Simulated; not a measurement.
# La3InN (antiperovskite): response to moved atoms and strain

How does La3InN (antiperovskite) push back when it is distorted? Each run changes the relaxed cell in one way.

Method: DFT r²SCAN, scalar-relativistic, plane waves, PAW.

1 further run of the same task is left out (it didn't finish).

### Step 1. The structure to begin with

It takes space group Pm-3m (No. 221, cubic). The conventional cell has a = 5.140 Å, b = 5.140 Å, c = 5.140 Å, α = 90.00°, β = 90.00°, γ = 90.00°. Around La (site symmetry 4/mmm) lie 2 N at 2.57 Å. In (site symmetry m-3m) is surrounded by 12 La at 3.63 Å. N (site symmetry m-3m) has 6 La at 2.57 Å as nearest neighbours.

As a file:

```xyz
5
Lattice="5.1402 0.0000 0.0000 0.0000 5.1402 0.0000 0.0000 0.0000 5.1402" Properties=species:S:1:pos:R:3 pbc="T T T"
La    0.0000    2.5701    2.5701
La    2.5701    0.0000    2.5701
La    2.5701    2.5701    0.0000
In    0.0000    0.0000    0.0000
N     2.5701    2.5701    2.5701
```

An earlier run at r²SCAN left this cell at 27.162 Å³/atom and 0.00 GPa (6×6×6 mesh).

The changes: atom 3 (La) moved 0.2 Å along x; strain e3 = +0.03, atoms carried along; all atoms moved at random (σ = 0.06 Å), cell strained at random (1 %).

### Step 2. Atom 3 (La) moved 0.2 Å along x

Contents of input.yaml:

```yaml
crystal:
  lattice:
    - [5.1401961811, 0.0, 0.0]
    - [0.0, 5.1401961811, 0.0]
    - [0.0, 0.0, 5.1401961811]
  atoms:
    - { symbol: La, position: [0.0, 0.5, 0.5] }
    - { symbol: La, position: [0.5, 0.0, 0.5] }
    - { symbol: La, position: [0.5389090208, 0.5, 0.0] }
    - { symbol: In, position: [0.0, 0.0, 0.0] }
    - { symbol: "N", position: [0.5, 0.5, 0.5] }
basis:
  ecutwfc: 500
  ecutrho_ratio: 4
kpoints:
  mp_grid: { grid: [6, 6, 6] }
hamiltonian:
  xc: r2scan
scf:
  occupations: { method: gaussian, width: 0.05 }
output:
  forces: true
  stress: true
  eigenvalues: true
  write_density: true
  write_potential: true
  elf: true
  volumetric_format: npy
```

Run with:

```bash
$ dft run input.yaml --threads 4 --pin off --max-ram 8192MiB --backend cpu --events-out ev --progress --plain --runs-dir out
```

The log of the run, cut to the lines that bear on the results:

```text
Warning: RAYON_NUM_THREADS=4 ignored (pool sized by the plan → 4); use --threads N
[...]
Pseudopotentials: kind: paw
Pseudopotential: La, paw, valence charge 11, recommended cutoff 500 eV (meta_gga), La.paw
Pseudopotential: In, paw, valence charge 13, recommended cutoff 500 eV (meta_gga), In.paw
Pseudopotential: N, paw, valence charge 5, recommended cutoff 500 eV (meta_gga), N.paw
Functional definition: r2SCAN
[...]
Crystal: 5 atoms, lattice volume = 135.812 Å³
Basis set: ecut = 500 eV, 3407 PW (Γ), exchange–correlation on 160×160×160 points (64 copies of the dense FFT grid, shifted against one another)
Bands: 31, of which v1, the nominal top of the filled ones, is band 26 counted from 1 (25 counted from 0)
Symmetry: 4 space group operations
Space group: Pmm2 (ITA 25), of the structure as read, at distance tolerance 5.1e-5 Å
k-points: 64 of 216 (time reversal used)
[...]
SCF iter   1: F=—  HF=-24795.604509 eV  |F-HF|=—  |Δ(HF+E_count)|=         —  Δρ=1.07e-2  dr2=2.99e-1  dr2_τ=9.12e-2  ethr=1.77e-3  ⟨swp⟩=6.2  Hψ=10138  notcnv=0
[...]
SCF iter   9: F=-24795.759188 eV  HF=-24795.759188 eV  |F-HF|=1.46e-8  |Δ(HF+E_count)|=   2.67e-8  Δρ=3.00e-6  dr2=2.50e-8  dr2_τ=1.10e-9  ethr=1.96e-10  ⟨swp⟩=17.0  Hψ=16851  notcnv=0
[...]
SCF converged after 9 iterations
Free energy (F): -24795.759188 eV
[...]
E sigma→0 (E₀):  -24795.756819 eV
Entropy (-TS):   -0.004739 eV (-0.948 meV/atom)
Fermi energy:    11.602225 eV
[...]
--- Forces (eV/Å), atoms counted from 1 ---
  atom   1  La     0.48849982     0.00000000     0.00000000
  atom   2  La    -0.12345957     0.00000000     0.00000000
  atom   3  La    -0.74232294     0.00000000     0.00000000
  atom   4  In     0.15613850     0.00000000     0.00000000
  atom   5  N      0.22114487     0.00000000     0.00000000
[...]
--- Stress (GPa, compression-positive) ---
       -0.041346       0.000000       0.000000
        0.000000       0.112899       0.000000
        0.000000       0.000000      -0.127598
  P = ⅓ Tr σ = -0.0187 GPa (-0.187 kbar)
--- Band table (eV; the first three rows and the last of 64) ---
[...]
```

Wall time 25 s (4 threads of Arm Neoverse V1, shared host); peak memory 0.81 GiB.

Read off: volume 27.162 Å³/atom, pressure -0.02 GPa, a metal on this mesh.

Forces on the atoms, as numbers:

```tsv
atom	x (eV/Å)	y (eV/Å)	z (eV/Å)
La1	0.488	0.000	0.000
La2	-0.123	0.000	0.000
La3	-0.742	0.000	0.000
In4	0.156	0.000	0.000
N5	0.221	0.000	0.000
```

Density in a lattice plane of the grid's cell (edges 5.14 and 5.14 Å, at 0.500 of the third edge), which holds La and N.

Ten even steps from ' ' (0.06 e/Å³) to '@' (3.46 e/Å³):
```
                ..--======--======::..          
                ..::--==========--::            
                  ..::----------::..            
                      ..........                
                                                
......                  ....                ....
------::..          ..::::::....        ..::----
======--::..    ..::--++**++--::..    ..::--====
--======::..    ..--**%%@@%%**--..    ..::======
----====--..  ....==##@@@@@@##==....  ..--====--
--======::..    ..--**%%@@%%**--..    ..::======
======--::..    ..::--++**++--::..    ..::--====
------::..          ..::::::....        ..::----
......                  ....                ....
                                                
                      ..........                
                  ..::----------::..            
                ..::--==========--::            
                ..--======--======::..          
                ..--====------====--..          
```
Columns run along the first of these edges and rows up along the second, over one cell in 24 and 20 even steps from the bottom left corner. Atoms in the plane (fractional): La at (0.00, 0.50), La at (0.54, 0.00), N at (0.50, 0.50).

ELF in the same plane.

Ten even steps from ' ' (0.01) to '@' (0.83):
```
++++==--..  ..==%%@@@@**::..::##@@@@##--....::==
------::..    ::**@@@@@@##**##@@@@%%++::  ....::
..........    ..--**%%@@@@@@@@@@%%**--..      ..
......          ..::==**######**==::..        ..
====--....      ......::::::::::..        ..----
%%%%##++--..  ..--==++++++====--::..  ..::++##%%
@@@@@@@@**::..::**%%@@@@@@@@%%##++::..::**@@@@@@
**##@@@@%%==::--##@@@@@@%%@@@@@@##--::==%%@@@@##
..::**@@@@++::--##@@@@**--**%%@@##==::++@@@@**::
    ==%%@@**::==%%@@%%::  ::##@@%%==::**@@%%==  
..::**@@@@++::--##@@@@**--**%%@@##==::++@@@@**::
**##@@@@%%==::--##@@@@@@%%@@@@@@##--::==%%@@@@##
@@@@@@@@**::..::**%%@@@@@@@@%%##++::..::**@@@@@@
%%%%##++--..  ..--==++++++====--::..  ..::++##%%
====--....      ......::::::::::..        ..----
......          ..::==**######**==::..        ..
..........    ..--**%%@@@@@@@@@@%%**--..      ..
------::..    ::**@@@@@@##**##@@@@%%++::  ....::
++++==--..  ..==%%@@@@**::..::##@@@@##--....::==
++++++--......==%%@@%%==      ==@@@@##==....::==
```
Columns run along the first of these edges and rows up along the second, over one cell in 24 and 20 even steps from the bottom left corner. Atoms in the plane (fractional): La at (0.00, 0.50), La at (0.54, 0.00), N at (0.50, 0.50).

Both are smooth fields of the valence electrons: close to the nuclei they are not physical.

The highest ELF values outside the cores: 0.84 in the shell around N, 0.7 Å from N; 0.59 between the atoms, 1.8 Å from In.

### Step 3. Strain e3 = +0.03, atoms carried along

Contents of input.yaml:

```yaml
crystal:
  lattice:
    - [5.1401961811, 0.0, 0.0]
    - [0.0, 5.1401961811, 0.0]
    - [0.0, 0.0, 5.2944020665]
  atoms:
    - { symbol: La, position: [0.0, 0.5, 0.5] }
    - { symbol: La, position: [0.5, 0.0, 0.5] }
    - { symbol: La, position: [0.5, 0.5, 0.0] }
    - { symbol: In, position: [0.0, 0.0, 0.0] }
    - { symbol: "N", position: [0.5, 0.5, 0.5] }
basis:
  ecutwfc: 500
  ecutrho_ratio: 4
kpoints:
  mp_grid: { grid: [6, 6, 6] }
hamiltonian:
  xc: r2scan
scf:
  occupations: { method: gaussian, width: 0.05 }
output:
  forces: true
  stress: true
  eigenvalues: true
```

Run with:

```bash
$ dft run input.yaml --threads 4 --pin off --max-ram 8192MiB --backend cpu --events-out ev --progress --plain --runs-dir out
```

The log of the run, cut to the lines that bear on the results:

```text
Warning: RAYON_NUM_THREADS=4 ignored (pool sized by the plan → 4); use --threads N
[...]
Pseudopotentials: kind: paw
Pseudopotential: La, paw, valence charge 11, recommended cutoff 500 eV (meta_gga), La.paw
Pseudopotential: In, paw, valence charge 13, recommended cutoff 500 eV (meta_gga), In.paw
Pseudopotential: N, paw, valence charge 5, recommended cutoff 500 eV (meta_gga), N.paw
Functional definition: r2SCAN
[...]
Crystal: 5 atoms, lattice volume = 139.887 Å³
Basis set: ecut = 500 eV, 3559 PW (Γ), exchange–correlation on 160×160×160 points (64 copies of the dense FFT grid, shifted against one another)
Bands: 31, of which v1, the nominal top of the filled ones, is band 26 counted from 1 (25 counted from 0)
Symmetry: 16 space group operations
Space group: P4/mmm (ITA 123), of the structure as read, at distance tolerance 5.2e-5 Å
k-points: 40 of 216
[...]
SCF iter   1: F=—  HF=-24795.647745 eV  |F-HF|=—  |Δ(HF+E_count)|=         —  Δρ=1.04e-2  dr2=2.94e-1  dr2_τ=8.40e-2  ethr=1.77e-3  ⟨swp⟩=6.2  Hψ=6270  notcnv=0
[...]
SCF iter   9: F=-24795.787599 eV  HF=-24795.787599 eV  |F-HF|=2.80e-8  |Δ(HF+E_count)|=   4.02e-8  Δρ=4.19e-6  dr2=4.04e-8  dr2_τ=2.07e-9  ethr=1.96e-10  ⟨swp⟩=12.9  Hψ=6430  notcnv=0
[...]
SCF converged after 9 iterations
Free energy (F): -24795.787599 eV
[...]
E sigma→0 (E₀):  -24795.785109 eV
Entropy (-TS):   -0.004979 eV (-0.996 meV/atom)
Fermi energy:    11.215845 eV
[...]
--- Forces (eV/Å), atoms counted from 1 ---
  atom   1  La     0.00000000     0.00000000     0.00000000
  atom   2  La     0.00000000    -0.00000000     0.00000000
  atom   3  La     0.00000000    -0.00000000     0.00000000
  atom   4  In    -0.00000000    -0.00000000     0.00000000
  atom   5  N      0.00000000     0.00000000     0.00000000
[...]
--- Stress (GPa, compression-positive) ---
       -1.006386       0.000000       0.000000
        0.000000      -1.006386       0.000000
        0.000000       0.000000      -3.544070
  P = ⅓ Tr σ = -1.8523 GPa (-18.523 kbar)
--- Band table (eV; the first three rows and the last of 40) ---
[...]
```

Wall time 8.6 s (4 threads of Arm Neoverse V1, shared host); peak memory 0.83 GiB.

Result: volume 27.977 Å³/atom, pressure -1.85 GPa, a metal on this mesh.

### Step 4. All atoms moved at random (σ = 0.06 Å), cell strained at random (1 %)

Contents of input.yaml:

```yaml
crystal:
  lattice:
    - [5.1253995268, 0.0113605484, 0.0236482309]
    - [0.0113605484, 5.1745636198, -0.0510452432]
    - [0.0236482309, -0.0510452432, 5.1308990712]
  atoms:
    - { symbol: La, position: [-0.0139275427, 0.5008670546, 0.5133137453] }
    - { symbol: La, position: [0.5057044811, -0.0108018, 0.4834191082] }
    - { symbol: La, position: [0.5075656104, 0.4901084598, 0.012741762] }
    - { symbol: In, position: [0.009330424, 0.0199863729, -0.0084703676] }
    - { symbol: "N", position: [0.4913270271, 0.4998399127, 0.4989957521] }
basis:
  ecutwfc: 500
  ecutrho_ratio: 4
kpoints:
  mp_grid: { grid: [6, 6, 6] }
hamiltonian:
  xc: r2scan
scf:
  occupations: { method: gaussian, width: 0.05 }
output:
  forces: true
  stress: true
  eigenvalues: true
```

Run with:

```bash
$ dft run input.yaml --threads 4 --pin off --max-ram 8192MiB --backend cpu --events-out ev --progress --plain --runs-dir out
```

The log of the run, cut to the lines that bear on the results:

```text
Warning: RAYON_NUM_THREADS=4 ignored (pool sized by the plan → 4); use --threads N
[...]
Pseudopotentials: kind: paw
Pseudopotential: La, paw, valence charge 11, recommended cutoff 500 eV (meta_gga), La.paw
Pseudopotential: In, paw, valence charge 13, recommended cutoff 500 eV (meta_gga), In.paw
Pseudopotential: N, paw, valence charge 5, recommended cutoff 500 eV (meta_gga), N.paw
Functional definition: r2SCAN
[...]
Crystal: 5 atoms, lattice volume = 136.063 Å³
Basis set: ecut = 500 eV, 3449 PW (Γ), exchange–correlation on 160×160×160 points (64 copies of the dense FFT grid, shifted against one another)
Bands: 31, of which v1, the nominal top of the filled ones, is band 26 counted from 1 (25 counted from 0)
Symmetry: 1 space group operations
Space group: P1 (ITA 1), of the structure as read, at distance tolerance 5.1e-5 Å
k-points: 112 of 216 (time reversal used)
[...]
SCF iter   9: F=-24795.718794 eV  HF=-24795.718794 eV  |F-HF|=1.56e-8  |Δ(HF+E_count)|=   2.88e-8  Δρ=3.01e-6  dr2=2.51e-8  dr2_τ=1.05e-9  ethr=1.96e-10  ⟨swp⟩=12.7  Hψ=17909  notcnv=0
[...]
SCF converged after 9 iterations
Free energy (F): -24795.718794 eV
[...]
E sigma→0 (E₀):  -24795.716558 eV
Entropy (-TS):   -0.004472 eV (-0.894 meV/atom)
Fermi energy:    11.573020 eV
[...]
--- Forces (eV/Å), atoms counted from 1 ---
  atom   1  La     0.60611970    -0.05478527    -0.05231387
  atom   2  La    -0.32848279     0.30902516     0.38349532
  atom   3  La    -0.36507856     0.11512069    -0.50667190
  atom   4  In    -0.10115486    -0.29111265     0.10624125
  atom   5  N      0.18858154    -0.07826423     0.06925059
[...]
--- Stress (GPa, compression-positive) ---
        0.223893      -0.171628      -0.323093
       -0.171628      -0.423749       0.661880
       -0.323093       0.661880       0.256627
  P = ⅓ Tr σ = 0.0189 GPa (0.189 kbar)
--- Band table (eV; the first three rows and the last of 112) ---
[...]
```

Wall time 35 s (4 threads of Arm Neoverse V1, shared host); peak memory 0.94 GiB.

This gives: volume 27.213 Å³/atom, pressure 0.02 GPa, a metal on this mesh.

Forces on the atoms, as numbers:

```tsv
atom	x (eV/Å)	y (eV/Å)	z (eV/Å)
La1	0.606	-0.055	-0.052
La2	-0.328	0.309	0.383
La3	-0.365	0.115	-0.507
In4	-0.101	-0.291	0.106
N5	0.189	-0.078	0.069
```

### Step 5. Results

| change | change of free energy (meV/atom) | largest force (eV/Å) | largest change of stress (GPa) |
| --- | --- | --- | --- |
| atom 3 (La) moved 0.2 Å along x | 15.08 | 0.742 | 0.13 |
| strain e3 = +0.03, atoms carried along | 9.40 | 0.000 | 3.54 |
| all atoms moved at random (σ = 0.06 Å), cell strained at random (1 %) | 23.16 | 0.635 | 0.66 |

Moving atom 3 by 0.20 Å meets a restoring force of 0.742 eV/Å along the move, a force constant of about 3.7 eV/Å². The strain e3 = +0.03 changes that stress component by -3.54 GPa (compression positive), a ratio of 118 GPa; that is a secant over a finite strain with the atoms carried along, not the elastic constant. No change lowers the energy by more than 0.5 meV/atom; other distortions weren't tried. Spin polarisation wasn't allowed in this run.
